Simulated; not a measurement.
Input

```yaml
crystal:
  lattice:
    - [3.7911091314, 0.0, 0.0]
    - [-1.8955545657, 3.2831968163, 0.0]
    - [0.0, 0.0, 6.2375227629]
  atoms:
    - { symbol: Tm, position: [0.3333333333, 0.6666666667, 0.25], spin: 1.272 }
    - { symbol: Tm, position: [0.6666666667, 0.3333333333, 0.75], spin: -1.266 }
hamiltonian:
  xc: revpbe
  pseudopotentials:
    kind: paw
    paw:
      Tm: "pseudopotentials/Tm.paw"
basis:
  ecutwfc: 420
  fft_grid_basis: typed
kpoints:
  mp_grid: { grid: [13, 13, 7], shift: [0, 0, 0] }
magnetization:
  spin_polarized: true
scf:
  occupations: { method: fermi_dirac, width: 0.05 }
output:
  stress: true
```

Output

```
Warning: where an SCF of this run starts from atoms to list the orders of its open shells, Tm (site 0, from 0) starts with 1.50 μB on its 4f shell, in the place of the 1.27 μB that the deck gives it: an open f shell starts with all that it can hold by Hund's first rule. To start from spheres of the given moment, type scf.initial_density.shell_occupations: []
Warning: where an SCF of this run starts from atoms to list the orders of its open shells, Tm (site 1, from 0) starts with -1.50 μB on its 4f shell, in the place of the -1.27 μB that the deck gives it: an open f shell starts with all that it can hold by Hund's first rule. To start from spheres of the given moment, type scf.initial_density.shell_occupations: []
Engine: dft, x86_64-unknown-linux-gnu
Pseudopotentials: kind: paw
Pseudopotential: Tm, paw, valence charge 23, recommended cutoff 420 eV (normal) 
Functional definition: revPBE
  parameter kappa = 1.245
  parameter beta = 0.06672455060314922
  exchange = pbe_x(kappa = kappa, mu = beta*pi^2/3)
  correlation = pbe_c(beta = beta)
Crystal: 2 atoms, lattice volume = 77.638 Å³
Basis set: ecut = 420 eV, 1521 PW (Γ)
Bands: 30, of which v1, the nominal top of the filled ones, is band 23 counted from 1 (22 counted from 0)
Symmetry: 12 space group operations
Space group: P-6m2 (ITA 187), of the structure as read, at distance tolerance 4.3e-5 Å
Magnetic group: BNS 187.209 (UNI 1439), of the structure as read, at distance tolerance 4.3e-5 Å
k-points: 84 of 1183 (time reversal used)
Non-local potential: Tm, projectors of the file, l = 0: 3, l = 1: 2, l = 2: 2, l = 3: 3
PAW form: soft (Blöchl's): semilocal exchange-correlation on the pseudo side does not see the compensation charge
PAW frozen core: Tm, regenerated for the run's functional, and the local potential with it (the file was generated under x = pbe(κ = 0.804, μ = 0.2195149727645171), c = pbe(β = 0.06672455060314922))
PAW one-centre angular grid: Tm, 590 points (default); XC on 64 Gauss nodes
Initial density: superposition of atomic densities (chi_scale 0.1, normalization cell)
Starting moments: Σ|m| = 2.538 μB on 2 of 2 sites
Initial wavefunctions: pseudopotential atomic-orbital guess
Functional: x = revpbe(κ = 1.245, μ = 0.2195149727645171), c = pbe(β = 0.06672455060314922)
SCF iter   1: F=—  HF=-25840.296108 eV  |F-HF|=—  |Δ(HF+E_count)|=         —  Δρ=9.92e-3 (↑9.92e-3 ↓9.92e-3)  dr2=9.69e-2  dr2_m=5.46e-2  M=0.000 μB ∫|m|=2.787 μB  β_m=0.30  ethr=3.10e-3  ⟨swp⟩=5.2  Hψ=20048  notcnv=0
Mixer restart at iter 1: flushing history
spin=Collinear: Kerker preconditioning applied to the charge; magnetization (m = ρ↑ − ρ↓) channel mixes plain (no charge-response kernel on spin).
SCF iter   2: F=—  HF=-25840.380709 eV  |F-HF|=—  |Δ(HF+E_count)|=   8.46e-2  Δρ=8.50e-3 (↑8.49e-3 ↓8.50e-3)  dr2=5.66e-2  dr2_m=4.20e-2  M=-0.000 μB ∫|m|=2.752 μB  β_m=0.56  ethr=2.11e-4  ⟨swp⟩=3.0  Hψ=11409  notcnv=0  defer=62
...
SCF iter  47: F=—  HF=-25840.148058 eV  |F-HF|=—  |Δ(HF+E_count)|=   5.04e-8  Δρ=3.18e-6 (↑1.67e-6 ↓3.18e-6)  dr2=6.81e-9  dr2_m=1.72e-9  M=0.037 μB ∫|m|=2.571 μB  β_m=0.98  ethr=1.01e-10  ⟨swp⟩=3.4  Hψ=49425  notcnv=0  defer=123
SCF iter  48: F=—  HF=-25840.148058 eV  |F-HF|=—  |Δ(HF+E_count)|=   6.53e-8  Δρ=2.55e-6 (↑1.02e-6 ↓2.55e-6)  dr2=2.53e-9  dr2_m=1.16e-9  M=0.037 μB ∫|m|=2.571 μB  β_m=0.99  ethr=1.48e-11  ⟨swp⟩=3.6  Hψ=51148  notcnv=0  defer=123
SCF iter  49: F=—  HF=-25840.148058 eV  |F-HF|=—  |Δ(HF+E_count)|=   1.26e-8  Δρ=1.29e-6 (↑4.97e-7 ↓1.29e-6)  dr2=3.91e-10  dr2_m=3.98e-10  M=0.037 μB ∫|m|=2.571 μB  β_m=1.00  ethr=5.50e-12  ⟨swp⟩=3.0  Hψ=40640  notcnv=0  defer=123
SCF iter  50: F=—  HF=-25840.148058 eV  |F-HF|=—  |Δ(HF+E_count)|=   6.33e-9  Δρ=7.27e-7 (↑3.34e-7 ↓7.27e-7)  dr2=5.26e-10  dr2_m=7.88e-11  M=0.037 μB ∫|m|=2.571 μB  β_m=1.00  ethr=1.00e-12  ⟨swp⟩=3.0  Hψ=49130  notcnv=0  defer=123
SCF iter  51: F=—  HF=-25840.148058 eV  |F-HF|=—  |Δ(HF+E_count)|=   1.02e-9  Δρ=7.19e-7 (↑7.15e-7 ↓7.19e-7)  dr2=9.51e-10  dr2_m=2.65e-11  M=0.037 μB ∫|m|=2.571 μB  β_m=0.82  ethr=1.00e-12  ⟨swp⟩=3.1  Hψ=46818  notcnv=0  defer=123
SCF iter  52: F=—  HF=-25840.148058 eV  |F-HF|=—  |Δ(HF+E_count)|=  8.73e-11  Δρ=4.75e-7 (↑2.64e-7 ↓4.75e-7)  dr2=2.68e-10  dr2_m=1.64e-11  M=0.037 μB ∫|m|=2.571 μB  β_m=0.91  ethr=1.00e-12  ⟨swp⟩=2.8  Hψ=45246  notcnv=0  defer=123
SCF iter  53: F=—  HF=-25840.148058 eV  |F-HF|=—  |Δ(HF+E_count)|=  1.09e-10  Δρ=3.74e-7 (↑1.60e-7 ↓3.74e-7)  dr2=1.61e-10  dr2_m=1.31e-11  M=0.037 μB ∫|m|=2.571 μB  β_m=0.96  ethr=1.00e-12  ⟨swp⟩=1.8  Hψ=22864  notcnv=0  defer=123
SCF iter  54: F=-25840.148058 eV  HF=-25840.148058 eV  |F-HF|=5.04e-8  |Δ(HF+E_count)|=  3.64e-10  Δρ=6.70e-6 (↑6.70e-6 ↓4.71e-6)  dr2=4.84e-8  dr2_m=1.17e-8  M=0.037 μB ∫|m|=2.571 μB  ethr=1.00e-12  ⟨swp⟩=3.7  Hψ=68117  notcnv=0
SCF 2 converged in 54 iterations: F = -25840.148058 eV  dr2 = 4.84e-8
Symmetry: 1 space group operations
k-points: 592 of 1183 (time reversal used)
Initial density: read from a saved state, or passed on in memory by an earlier SCF of this step, an earlier step, the calling program or the single point that the run made first
Starting moments: Σ|m| = 2.538 μB on 2 of 2 sites; this step starts from the density that it was given
Initial wavefunctions: those read from a saved state, or passed on in memory by an earlier step or the calling program
iter 1 solved again at ethr=1.05e-10 eV; its pass at ethr=2.17e-6 eV (dr2=4.84e-8 eV) is discarded
SCF iter   1: F=—  HF=-25840.148058 eV  |F-HF|=—  |Δ(HF+E_count)|=         —  Δρ=6.70e-6 (↑6.70e-6 ↓4.71e-6)  dr2=4.84e-8  dr2_m=1.17e-8  M=0.037 μB ∫|m|=2.571 μB  ethr=1.05e-10  ⟨swp⟩=1.0  Hψ=207167  notcnv=0
spin=Collinear: Kerker preconditioning applied to the charge; magnetization (m = ρ↑ − ρ↓) channel mixes plain (no charge-response kernel on spin).
SCF iter   2: F=—  HF=-25840.148127 eV  |F-HF|=—  |Δ(HF+E_count)|=   6.86e-5  Δρ=1.14e-3 (↑9.11e-4 ↓1.14e-3)  dr2=1.59e-3  dr2_m=3.61e-4  M=0.052 μB ∫|m|=2.573 μB  ethr=2.17e-6  ⟨swp⟩=2.5  Hψ=195164  notcnv=0
SCF iter   3: F=—  HF=-25840.148545 eV  |F-HF|=—  |Δ(HF+E_count)|=   4.18e-4  Δρ=1.31e-4 (↑1.12e-4 ↓1.31e-4)  dr2=2.59e-5  dr2_m=3.45e-6  M=0.031 μB ∫|m|=2.568 μB  ethr=2.17e-6  ⟨swp⟩=2.1  Hψ=132137  notcnv=0
SCF iter   4: F=—  HF=-25840.148567 eV  |F-HF|=—  |Δ(HF+E_count)|=   2.11e-5  Δρ=9.19e-5 (↑9.19e-5 ↓6.63e-5)  dr2=9.44e-6  dr2_m=2.16e-6  M=0.033 μB ∫|m|=2.567 μB  ethr=8.98e-8  ⟨swp⟩=2.0  Hψ=122825  notcnv=0
SCF iter   5: F=—  HF=-25840.148569 eV  |F-HF|=—  |Δ(HF+E_count)|=   2.01e-6  Δρ=4.66e-5 (↑3.25e-5 ↓4.66e-5)  dr2=2.42e-6  dr2_m=5.23e-7  M=0.031 μB ∫|m|=2.567 μB  ethr=3.78e-8  ⟨swp⟩=2.1  Hψ=103285  notcnv=0
SCF iter   6: F=—  HF=-25840.148571 eV  |F-HF|=—  |Δ(HF+E_count)|=   2.92e-6  Δρ=2.96e-5 (↑2.96e-5 ↓1.59e-5)  dr2=8.39e-7  dr2_m=1.85e-7  M=0.031 μB ∫|m|=2.568 μB  ethr=9.75e-9  ⟨swp⟩=2.0  Hψ=127749  notcnv=0
SCF iter   7: F=—  HF=-25840.148571 eV  |F-HF|=—  |Δ(HF+E_count)|=   3.57e-8  Δρ=3.06e-5 (↑3.06e-5 ↓1.12e-5)  dr2=7.38e-7  dr2_m=1.76e-7  M=0.032 μB ∫|m|=2.567 μB  ethr=3.23e-9  ⟨swp⟩=1.8  Hψ=80861  notcnv=0
SCF iter   8: F=—  HF=-25840.148572 eV  |F-HF|=—  |Δ(HF+E_count)|=   5.02e-8  Δρ=2.17e-5 (↑2.17e-5 ↓1.78e-5)  dr2=5.51e-7  dr2_m=1.42e-7  M=0.032 μB ∫|m|=2.568 μB  ethr=3.09e-9  ⟨swp⟩=1.8  Hψ=83200  notcnv=0
```

The run was cut off at its time limit.

Open f shells have many self-consistent states, so the state found may not be the lowest.

Run time: the revPBE equation of state behind this (2 atoms in its input) was stopped at its time limit after 16 min of wall time on 4 threads (processor not recorded). The program was a development build.
